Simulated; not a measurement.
input.yaml

```yaml
crystal:
  lattice:
    - [2.9229395509, 0.0, 0.0]
    - [-1.4614697754, 2.5313399048, 0.0]
    - [0.0, 0.0, 9.5463205732]
  atoms:
    - { symbol: Ti, position: [0.0, 0.0, 0.0] }
    - { symbol: Ti, position: [0.0, 0.0, 0.5] }
    - { symbol: Ti, position: [0.3333333333, 0.6666666667, 0.25] }
    - { symbol: Ti, position: [0.6666666667, 0.3333333333, 0.75] }
hamiltonian:
  xc: r2scan
  pseudopotentials:
    kind: paw
    paw:
      Ti: "pseudopotentials/Ti.paw"
basis:
  ecutwfc: 500
  fft_grid_basis: typed
kpoints:
  mp_grid: { grid: [12, 12, 4], shift: [0, 0, 0] }
magnetization:
  spin_polarized: false
scf:
  occupations: { method: fermi_dirac, width: 0.1 }
relax:
  max_steps: 60
  f_tol: 0.01
  cell: {}
output:
  write_density: true
  write_potential: true
  elf: true
  volumetric_format: npy
```

Terminal output

```
Engine: dft, x86_64-unknown-linux-gnu
Pseudopotentials: kind: paw
Pseudopotential: Ti, paw, valence charge 12, recommended cutoff 500 eV (meta_gga) 
Functional definition: r2SCAN
  parameter k0 = 0.174
  parameter k1 = 0.065
  parameter a1 = 4.9479
  exchange = r2scan_x(k0 = k0, k1 = k1, a1 = a1)
  correlation = r2scan_c
Crystal: 4 atoms, lattice volume = 70.633 Å³
Basis set: ecut = 500 eV, 1811 PW (Γ), exchange–correlation on 96×96×288 points (64 copies of the dense FFT grid, shifted against one another)
Bands: 29, of which v1, the nominal top of the filled ones, is band 24 counted from 1 (23 counted from 0)
Symmetry: 24 space group operations
Space group: P63/mmc (ITA 194), of the structure as read, at distance tolerance 4.1e-5 Å
k-points: 57 of 576
Non-local potential: Ti, projectors of the file, l = 0: 3, l = 1: 2, l = 2: 3, l = 3: 1
PAW form: soft (Blöchl's): semilocal exchange-correlation on the pseudo side does not see the compensation charge
PAW frozen core: Ti, regenerated for the run's functional (the file was generated under x = pbe(κ = 0.804, μ = 0.2195149727645171), c = pbe(β = 0.06672455060314922))
PAW one-centre angular grid: Ti, 590 points (default); XC on 160 Gauss nodes
Initial density: superposition of atomic densities (neutral atoms: chi_scale 0, normalization atom), corrected by the library's trained network
Initial wavefunctions: pseudopotential atomic-orbital guess
Functional: x = r2scan, c = r2scan; τ floored in thin density (d = 2e-4 eV/Å³)
SCF iter   1: F=—  HF=-10017.305209 eV  |F-HF|=—  |Δ(HF+E_count)|=         —  Δρ=1.71e-2  dr2=2.13e-1  dr2_τ=3.10e-2  ethr=1.77e-3  ⟨swp⟩=4.3  Hψ=6444  notcnv=0
SCF iter   2: F=—  HF=-10017.369197 eV  |F-HF|=—  |Δ(HF+E_count)|=   6.40e-2  Δρ=7.25e-3  dr2=4.65e-2  dr2_τ=3.31e-3  ethr=4.43e-4  ⟨swp⟩=2.4  Hψ=3410  notcnv=0
SCF iter   3: F=—  HF=-10017.370500 eV  |F-HF|=—  |Δ(HF+E_count)|=   1.30e-3  Δρ=6.80e-3  dr2=7.53e-2  dr2_τ=2.97e-3  ethr=9.68e-5  ⟨swp⟩=2.2  Hψ=2390  notcnv=0
SCF iter   4: F=—  HF=-10017.367063 eV  |F-HF|=—  |Δ(HF+E_count)|=   3.44e-3  Δρ=2.11e-3  dr2=2.25e-3  dr2_τ=2.48e-4  ethr=9.68e-5  ⟨swp⟩=2.0  Hψ=2212  notcnv=0
SCF iter   5: F=—  HF=-10017.368400 eV  |F-HF|=—  |Δ(HF+E_count)|=   1.34e-3  Δρ=4.91e-4  dr2=1.96e-4  dr2_τ=4.54e-6  ethr=4.70e-6  ⟨swp⟩=3.0  Hψ=3355  notcnv=0
SCF iter   6: F=—  HF=-10017.368449 eV  |F-HF|=—  |Δ(HF+E_count)|=   4.92e-5  Δρ=6.92e-5  dr2=2.68e-6  dr2_τ=1.44e-7  ethr=4.09e-7  ⟨swp⟩=2.0  Hψ=2083  notcnv=0
SCF iter   7: F=—  HF=-10017.368446 eV  |F-HF|=—  |Δ(HF+E_count)|=   3.07e-6  Δρ=1.91e-5  dr2=3.93e-7  dr2_τ=1.12e-8  ethr=5.58e-9  ⟨swp⟩=2.7  Hψ=3016  notcnv=0
...
SCF converged after 7 iterations
Free energy (F): -10017.381183 eV
Harris-Foulkes:  -10017.381183 eV  (|F-HF|=3.64e-12)
Internal energy: -10017.203052 eV  (E = F + TS)
E sigma→0 (E₀):  -10017.292118 eV
Entropy (-TS):   -0.178131 eV (-44.533 meV/atom)
Fermi energy:    13.256819 eV
--- Per-component energies (eV) ---
  E_band       = -685.570956
  E_kinetic    = 1089.139930
  E_local      = -3244.752789  (includes V_loc(G=0)·N_el)
  E_nonlocal   = 28.979447
  E_hartree    = 1327.471751
  E_xc         = -371.098888
  E_vxc        = -530.474078  (∫ρ·V_xc dr)
  E_paw        = -4226.617994  (= ΣΔE_a)
  E_vpaw       = -719.929736  (= ΣTr[D̂ρ^β])
  E_aug_tail   = 0.000342  (compensation charges beyond the density's cutoff)
  E_vtau       = 36.522352  (kinetic-family band-sum trace: ∫τ·v_τ [+ j·A + Jᵃ·Aᵃ] dr)
  E_ewald      = -4619.311023
  E_core_change = -1.013829  (= ΣΔE_core)
  E_smearing   = -0.178131  (= −TS)
  E_closure    = -0.000000  (closes the sum)
  Σ components = -10017.381183   (vs F -10017.381183, Δ=0.00e0)
--- Forces (eV/Å), atoms counted from 1 ---
  atom   1  Ti    -0.00000000     0.00000000    -0.00000000
  atom   2  Ti    -0.00000000    -0.00000000     0.00000000
  atom   3  Ti     0.00000000    -0.00000000     0.00000000
  atom   4  Ti     0.00000000     0.00000000     0.00000000
  max |Σ_I F_I| component: 7.40e-17 eV/Å
--- Stress (GPa, compression-positive) ---
       -0.000258       0.000000       0.000000
        0.000000      -0.000258       0.000000
        0.000000       0.000000      -0.018199
  P = ⅓ Tr σ = -0.0062 GPa (-0.062 kbar)
--- Band table (eV; the first three rows and the last of 57) ---
  k-point 0: bands = ["-45.9041", "-45.8474", "-45.8231", "-45.7656", "-21.4172", "-21.0777", "-21.0546", "-20.8003", "-20.8003", "-20.7709", "-20.7709", "-20.7212", "-20.7212", "-20.7006", "-20.6913", "-20.6913", "6.7087", "8.6238", "8.6466", "10.4995", "13.3428", "13.4034", "13.8342", "14.0500", "14.0500", "14.1103", "14.1103", "14.2897", "14.4364"]
  k-point 1: bands = ["-45.8991", "-45.8640", "-45.8064", "-45.7707", "-21.3910", "-21.2025", "-20.9277", "-20.7971", "-20.7971", "-20.7770", "-20.7770", "-20.7289", "-20.7150", "-20.7150", "-20.6946", "-20.6946", "6.8449", "7.8621", "9.4344", "10.4078", "13.2182", "13.6452", "13.6657", "14.0904", "14.0904", "14.1556", "14.1556", "14.2043", "14.3717"]
  k-point 2: bands = ["-45.8848", "-45.8848", "-45.7853", "-45.7853", "-21.3159", "-21.3159", "-20.8091", "-20.8091", "-20.7883", "-20.7883", "-20.7883", "-20.7883", "-20.7036", "-20.7036", "-20.7036", "-20.7036", "7.2416", "7.2416", "10.0700", "10.0700", "13.3243", "13.3243", "13.9735", "13.9735", "14.1867", "14.1867", "14.1867", "14.1867", "14.3378"]
  k-point 56: bands = ["-45.7606", "-45.7606", "-45.7365", "-45.7365", "-21.2134", "-21.2134", "-21.2120", "-21.2120", "-21.0744", "-21.0744", "-21.0621", "-21.0621", "-20.8897", "-20.8897", "-20.8463", "-20.8463", "11.8495", "11.8495", "11.9843", "11.9843", "11.9961", "11.9961", "12.0085", "12.0085", "13.2794", "13.2794", "13.3539", "13.3539", "15.1005"]
--- Relaxed structure (4 steps of the walk, 4 accepted, 1 SCFs on fresh bases) ---
  F+E_penalty+E_count = -10017.38118333 eV   max|allowed force component| = 7.401e-17 eV/Å   (the final SCF, on the basis selected at the relaxed cell)
  cell:  # Å, volume = 69.7217 Å³
    - [2.93106454697218, -2.8947780750233104e-11, 0.0]
    - [-1.4655322734610206, 2.538376357824309, 0.0]
    - [0.0, 0.0, 9.37101261351729]
  atoms:
    - { symbol: Ti, position: [7.149482439699467e-35, 2.2190997189456062e-35, 1.3475988027800745e-35] }
    - { symbol: Ti, position: [-9.594554009138924e-35, 1.0461470103106956e-34, 0.49999999999999994] }
    - { symbol: Ti, position: [0.33333333333333326, 0.6666666666666666, 0.24999999999999997] }
    - { symbol: Ti, position: [0.6666666666666666, 0.33333333333333326, 0.7499999999999998] }
```

Command:

```sh
dft run input.yaml --threads 1 --pin off --max-ram 3584MiB --backend cpu --events-out ev --progress --plain --runs-dir out
```

On 1 thread of Intel(R) Xeon(R) Platinum 8259CL CPU @ 2.50GHz (Skylake/Cascade Lake) (shared host) this took about 130 s of wall time and 110 s of CPU time.
